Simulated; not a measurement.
Input

```yaml
crystal:
  lattice:
    - [8.5929610875, 0.0, 0.0]
    - [-4.2964805438, 7.4417225955, 0.0]
    - [0.0, 0.0, 5.1147714747]
  atoms:
    - { symbol: Cs, position: [0.0, 0.0, 0.0] }
    - { symbol: Cs, position: [0.3333333333, 0.6666666667, 0.5] }
    - { symbol: Cs, position: [0.6666666667, 0.3333333333, 0.5] }
hamiltonian:
  xc: pbesol
  pseudopotentials:
    kind: paw
    paw:
      Cs: "pseudopotentials/Cs.paw"
basis:
  ecutwfc: 420
  fft_grid_basis: typed
kpoints:
  mp_grid: { grid: [6, 6, 8], shift: [0, 0, 0] }
magnetization:
  spin_polarized: false
scf:
  occupations: { method: fermi_dirac, width: 0.1 }
```

and its output:

```
Warning: the record states the generating functional pbe (its physics header spells it `PBE`), which answers neither for hamiltonian.xc's functional nor for the pbesol family's — results may be inconsistent (PPs are generated against a specific XC)
Engine: dft, x86_64-unknown-linux-gnu
Pseudopotentials: kind: paw
Pseudopotential: Cs, paw, valence charge 9, recommended cutoff 420 eV (normal) 
Functional definition: PBEsol
  exchange = pbesol_x
  correlation = pbesol_c
Crystal: 3 atoms, lattice volume = 327.071 Å³
Basis set: ecut = 420 eV, 6395 PW (Γ)
Bands: 18, of which v1, the nominal top of the filled ones, is band 14 counted from 1 (13 counted from 0)
Symmetry: 24 space group operations
Space group: P6/mmm (ITA 191), of the structure as read, at distance tolerance 6.9e-5 Å
k-points: 35 of 288
Non-local potential: Cs, projectors of the file, l = 0: 3, l = 1: 2, l = 2: 2, l = 3: 2
PAW form: soft (Blöchl's): semilocal exchange-correlation on the pseudo side does not see the compensation charge
PAW frozen core: Cs, regenerated for the run's functional, and the local potential with it (the file was generated under x = pbe(κ = 0.804, μ = 0.2195149727645171), c = pbe(β = 0.06672455060314922))
PAW one-centre angular grid: Cs, 194 points (default); XC on 64 Gauss nodes
Initial density: superposition of atomic densities (neutral atoms: chi_scale 0, normalization atom), corrected by the library's trained network
Initial wavefunctions: pseudopotential atomic-orbital guess
Functional: x = pbesol(κ = 0.804, μ = 0.12345679012345678), c = pbesol(β = 0.046)
SCF iter   1: F=—  HF=-16757.419472 eV  |F-HF|=—  |Δ(HF+E_count)|=         —  Δρ=5.16e-4  dr2=7.16e-4  ethr=1.77e-3  ⟨swp⟩=6.5  Hψ=3426  notcnv=0
SCF iter   2: F=—  HF=-16757.419889 eV  |F-HF|=—  |Δ(HF+E_count)|=   4.17e-4  Δρ=3.32e-4  dr2=3.34e-4  ethr=2.65e-6  ⟨swp⟩=2.7  Hψ=1505  notcnv=0
SCF iter   3: F=—  HF=-16757.420180 eV  |F-HF|=—  |Δ(HF+E_count)|=   2.92e-4  Δρ=8.89e-5  dr2=5.11e-5  ethr=1.24e-6  ⟨swp⟩=2.1  Hψ=1118  notcnv=0
SCF iter   4: F=—  HF=-16757.420129 eV  |F-HF|=—  |Δ(HF+E_count)|=   5.07e-5  Δρ=3.51e-5  dr2=1.43e-5  ethr=1.89e-7  ⟨swp⟩=2.0  Hψ=1154  notcnv=0
SCF iter   5: F=—  HF=-16757.420134 eV  |F-HF|=—  |Δ(HF+E_count)|=   4.74e-6  Δρ=1.12e-5  dr2=6.39e-7  ethr=5.28e-8  ⟨swp⟩=2.3  Hψ=875  notcnv=0
SCF iter   6: F=-16757.420134 eV  HF=-16757.420134 eV  |F-HF|=5.46e-10  |Δ(HF+E_count)|=   2.67e-7  Δρ=2.71e-6  dr2=4.44e-8  ethr=3.70e-10  ⟨swp⟩=1.7  Hψ=1980  notcnv=0
SCF 1 converged in 6 iterations: F = -16757.420134 eV  dr2 = 4.44e-8
SCF converged after 6 iterations
Free energy (F): -16757.420134 eV
Harris-Foulkes:  -16757.420134 eV  (|F-HF|=5.46e-10)
Internal energy: -16757.297399 eV  (E = F + TS)
E sigma→0 (E₀):  -16757.358767 eV
Entropy (-TS):   -0.122735 eV (-40.912 meV/atom)
Fermi energy:    2.373563 eV
--- Per-component energies (eV) ---
  E_band       = -271.353773
  E_kinetic    = 422.956428
  E_local      = -1157.721382  (includes V_loc(G=0)·N_el)
  E_nonlocal   = 93.893006
  E_hartree    = 403.957468
  E_xc         = -513.913295
  E_vxc        = -372.838617  (∫ρ·V_xc dr)
  E_paw        = -14950.741654  (= ΣΔE_a)
  E_vpaw       = -65.554464  (= ΣTr[D̂ρ^β])
  E_aug_tail   = -0.000004  (compensation charges beyond the density's cutoff)
  E_ewald      = -1056.160447
  E_core_change = 0.432480  (= ΣΔE_core)
  E_smearing   = -0.122735  (= −TS)
  E_closure    = 0.000000  (closes the sum)
  Σ components = -16757.420134   (vs F -16757.420134, Δ=0.00e0)
```

Launched by

```sh
dft run input.yaml --threads 2 --pin off --max-ram 5120MiB --backend cpu --events-out ev --progress --plain --runs-dir out
```

On 2 threads of AMD EPYC 9R45 96-Core Processor (Zen 5) (shared host) this took about 2.1 s of wall time and 3.8 s of CPU time.
